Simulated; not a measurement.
**LaSe (rocksalt structure)**

Computed with an electronic-structure code (plane waves, PAW, 420 eV cutoff): PBEsol, scalar-relativistic, no spin polarisation, Γ-centred 10×10×10 mesh, 0.05 eV Gaussian smearing; PAW files: the program's generated set soft_2.

```
La Se
1.0
     0.00000    3.00976    3.00976
     3.00976    0.00000    3.00976
     3.00976    3.00976    0.00000
La Se
1 1
Direct
  0.50000 0.50000 0.50000
  0.00000 0.00000 0.00000
```

The start was a prototype's sites filled with these elements; the Crystallography Open Database holds the compound in this structure.

Path: Γ–X–U | K–Γ–L–W–X, with Γ = (0.000, 0.000, 0.000), X = (0.500, 0.000, 0.500), U = (0.625, 0.250, 0.625), K = (0.375, 0.375, 0.750), L = (0.500, 0.500, 0.500), W = (0.500, 0.250, 0.750) in reciprocal vectors of the calculation's cell.

Bands as a text map, energy in eV from the Fermi level (dashes), each leg drawn with the same width:
```
  1.79 |**  ********************************************
  1.61 | * * ****************    ***********************
  1.43 |  * ************* ** *   **   *******      *****
  1.25 |****          ******* ****   *   *        *     
  1.07 |***               * *****   *     *             
  0.89 |                 *         *  ******     *      
  0.71 |  *                *         *     **   *       
  0.54 |                  *  *    *         ****        
  0.36 | *                  *       *                   
  0.18 |*                  * ***** *            *       
  0.00 |----------------*---***-***---------------------
 -0.18 | *                                       *      
 -0.36 |                                                
 -0.54 |  *           **                          *     
 -0.71 |             *                                  
 -0.89 |   *                                            
 -1.07 |            *                              *    
 -1.25 |    *      *                                    
 -1.43 |          *                                 *   
 -1.61 |     *   *                                   *  
 -1.79 |      ***                                     **
 -1.96 |                                                
 -2.14 |                                                
 -2.32 |                                                
 -2.50 |                                                
 -2.68 |                                                
 -2.86 |*                     **                        
 -3.04 | **   ***            ** *                     **
        Γ      X      UK       Γ       L       W       X
```

Task: By these bands, is it a metal or an insulator, and if it has a gap, where are the band edges on this path?

Result: A metal: bands cross the Fermi level.

With 27 valence electrons in the calculation's cell and no magnetic order, the bands, two electrons each, can't all be full or empty: band theory demands a metal. (Only strong correlation, outside this picture, could make a Mott insulator of it.) A formal count (La³⁺, Se²⁻) leaves 1 electron a formula unit beyond the anions' closed shells. It goes into the bands above the anion p states, which fits the metal found.

No spin–orbit coupling, a notable omission for heavy elements. Spin polarisation wasn't tried.

The PBEsol single point behind this (2 atoms in its input) took 5.3 s of wall time on 4 threads of Arm Neoverse N1, with a peak memory of 0.43 GiB. Command: `dft run input.yaml --threads 4 --pin off --max-ram 4096MiB --backend cpu --events-out ev --progress --plain --runs-dir out`. The host was shared, so the time is rough. The program was a development build.
